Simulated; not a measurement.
# Cd started on a Ti site in rutile TiO2, 72 atoms, charge +1

Theory: DFT, PBEsol, PAW, plane waves.

Command:

```sh
dft run in.yaml --threads 8 --pin off --max-ram 118750MiB --runs-dir r --events-out ev --progress --plain --backend cuda --devices 0,
```

The input less its lattice and atoms (starting moments on atoms near the defect: 1 μB in all):

```yaml
crystal:
  symmetry: { detect: false }
kpoints:
  mp_grid: { grid: [1, 1, 1], shift: [0.25, 0.25, 0.25] }
hamiltonian:
  xc: pbesol
total_charge: 1
magnetization:
  spin_polarized: true
scf:
  occupations: { method: fermi_dirac, width: 0.01 }
relax:
  f_tol: 0.03
  max_steps: 80
  escape_saddle: false
  adjacent_minimum: "off"
output:
  forces: true
  eigenvalues: true
  populations: true
  charged_corrections: { epsilon: 100 }
```

Start:

```xyz
72
Lattice="9.1828 0.0000 0.0000 0.0000 9.1828 0.0000 0.0000 0.0000 8.8166" Properties=species:S:1:pos:R:3 pbc="T T T"
Ti    0.0245    0.0283    0.0036
Ti    0.0083    0.0040    2.9628
Ti    9.1558    0.0303    5.8673
Ti    0.0282    4.5972    8.8073
Ti    0.0145    4.5825    2.9623
Ti    9.1505    4.5664    5.8942
Ti    4.6220    0.0019    8.7783
Ti    4.5988    0.0066    2.9238
Ti    4.5643    0.0340    5.8898
Ti    4.5869    4.5931    0.0141
Ti    4.5769    4.5617    5.8558
Ti    2.2790    2.2840    1.4672
Ti    2.2964    2.2903    4.4016
Ti    2.2794    2.2895    7.3357
Ti    2.2873    6.8510    1.4897
Ti    2.3126    6.8935    4.4085
Ti    2.2814    6.8742    7.3430
Ti    6.8308    2.3088    1.4776
Ti    6.8401    2.3175    4.4434
Ti    6.8866    2.2833    7.3346
Ti    6.8784    6.8855    1.4878
Ti    6.8712    6.8332    4.4267
Ti    6.9014    6.8836    7.3688
Cd    4.6149    4.5828    2.9837
O     1.4128    1.4085    8.8141
O     1.4165    1.4114    2.9081
O     1.3625    1.3966    5.9009
O     1.3575    5.9957    8.7940
O     1.3394    5.9698    2.9289
O     1.3593    5.9871    5.8837
O     6.0215    1.3720    8.8139
O     5.9612    1.3526    2.9826
O     5.9993    1.3952    5.8647
O     5.9849    5.9978    8.8025
O     5.9730    5.9421    2.9582
O     5.9643    6.0049    5.8897
O     3.1730    3.1597    8.7992
O     3.1912    3.2391    2.8990
O     3.2036    3.2027    5.8817
O     3.1667    7.7647    8.8135
O     3.2139    7.7830    2.9081
O     3.2090    7.7698    5.9054
O     7.8054    3.2124    8.8118
O     7.7701    3.1463    2.9484
O     7.7628    3.1918    5.8978
O     7.7858    7.7967    0.0111
O     7.7486    7.7777    2.9419
O     7.7676    7.7978    5.8551
O     0.9304    3.6655    1.3830
O     0.8616    3.7120    4.3864
O     0.8985    3.6875    7.3393
O     0.9127    8.2856    1.4822
O     0.8993    8.3078    4.4417
O     0.9071    8.2676    7.3259
O     5.4792    3.7109    1.4568
O     5.4754    3.6879    4.4141
O     5.5029    3.7110    7.3643
O     5.4955    8.2605    1.4889
O     5.4841    8.2854    4.4111
O     5.4645    8.3064    7.3541
O     3.6803    0.8667    1.4882
O     3.7103    0.9399    4.3809
O     3.7196    0.8911    7.2971
O     3.7065    5.5023    1.4644
O     3.6892    5.4795    4.4050
O     3.7080    5.5067    7.3289
O     8.2726    0.8941    1.4544
O     8.2521    0.9185    4.4039
O     8.2861    0.9165    7.3338
O     8.2966    5.5169    1.4593
O     8.2735    5.4881    4.4158
O     8.2646    5.5132    7.3228
```

Steps:

```json
{"step": "start", "energy less the first (eV)": "0.000", "largest force component (eV/Å)": "2.789"}
{"step": "1", "energy less the first (eV)": "-1.695", "largest force component (eV/Å)": "1.328"}
{"step": "2", "energy less the first (eV)": "-2.308", "largest force component (eV/Å)": "0.525"}
{"step": "3", "energy less the first (eV)": "-2.395", "largest force component (eV/Å)": "0.369"}
{"step": "4", "energy less the first (eV)": "-2.442", "largest force component (eV/Å)": "0.133"}
{"step": "5", "energy less the first (eV)": "-2.442", "largest force component (eV/Å)": "0.138"}
{"step": "6", "energy less the first (eV)": "-2.454", "largest force component (eV/Å)": "0.047"}
{"step": "7", "energy less the first (eV)": "-2.456", "largest force component (eV/Å)": "0.040"}
{"step": "8", "energy less the first (eV)": "-2.458", "largest force component (eV/Å)": "0.034"}
{"step": "9", "energy less the first (eV)": "-2.458", "largest force component (eV/Å)": "0.038"}
{"step": "10", "energy less the first (eV)": "-2.460", "largest force component (eV/Å)": "0.026"}
```

End:

```
Ti Cd O
1.0
     9.18283    0.00000    0.00000
     0.00000    9.18283    0.00000
     0.00000    0.00000    8.81661
Ti Cd O
23 1 48
Cartesian
  9.1752 9.1782 8.8023
  9.1769 9.1816 2.9375
  9.1818 0.0057 5.8892
  0.0027 4.5968 8.8162
  9.1779 4.5897 2.9371
  9.1702 4.5843 5.8745
  4.5908 0.0057 0.0017
  4.5863 9.1825 2.9385
  4.5826 9.1744 5.8755
  4.5564 4.5629 8.8086
  4.6183 4.6214 5.8825
  2.2547 2.2592 1.4910
  2.2956 2.2994 4.4110
  2.2911 2.2942 7.3436
  2.2784 6.9116 1.4694
  2.2643 6.8994 4.4034
  2.3052 6.8701 7.3441
  6.9078 2.2824 1.4704
  6.8928 2.2699 4.4047
  6.8668 2.3109 7.3466
  6.8767 6.8802 1.4659
  6.9181 6.9212 4.3860
  6.8858 6.8903 7.3502
  4.5856 4.5907 2.9371
  1.3727 1.3780 8.7905
  1.3511 1.3561 2.9451
  1.3775 1.3828 5.9034
  1.3622 6.0034 8.8071
  1.3996 5.9774 2.9324
  1.3603 5.9999 5.8915
  5.9977 1.3686 8.8084
  5.9727 1.4038 2.9331
  5.9949 1.3650 5.8931
  5.9938 5.9981 8.8152
  6.0931 6.0985 2.9433
  5.9942 5.9976 5.8671
  3.1785 3.1836 0.0082
  3.0776 3.0834 2.9314
  3.1795 3.1823 5.8756
  3.1763 7.8158 8.7975
  3.1974 7.7778 2.9413
  3.1736 7.8124 5.8832
  7.8108 3.1816 8.7989
  7.7717 3.2035 2.9420
  7.8090 3.1779 5.8842
  7.7947 7.7988 8.7888
  7.8200 7.8256 2.9301
  7.7995 7.8034 5.9001
  0.8764 3.6793 1.4642
  0.8811 3.6853 4.4107
  0.9097 3.7042 7.3465
  0.8928 8.2875 1.4577
  0.8893 8.2838 4.4171
  0.8975 8.2792 7.3455
  5.5735 3.6340 1.2887
  5.5422 3.6007 4.5888
  5.4972 3.6802 7.3460
  5.4901 8.2952 1.4643
  5.4966 8.2988 4.4103
  5.4737 8.2675 7.3449
  3.6743 0.8816 1.4641
  3.6807 0.8853 4.4107
  3.6988 0.9131 7.3466
  3.6299 5.5817 1.2852
  3.5984 5.5475 4.5859
  3.6741 5.5007 7.3449
  8.2822 0.8981 1.4577
  8.2783 0.8940 4.4172
  8.2735 0.9020 7.3460
  8.2908 5.4955 1.4649
  8.2947 5.5010 4.4099
  8.2631 5.4778 7.3448
```

The calculation finished and met its thresholds.

Time: 26 s of wall time on one NVIDIA GB300 with 8 processor threads, on a host shared with other runs; peak host memory 2 GiB.

How much energy did the relaxation gain, and which atom moved most?

2.46 eV in 10 steps, from a start with small random displacements; atom 65 (O) moved 0.21 Å, the median atom 0.04 Å (drift of the whole cell removed).

The moment started at 1 μB and ended at 1.0 μB; no other spin state is shown. The one k point has no symmetry partners, which can distort the end along one axis.
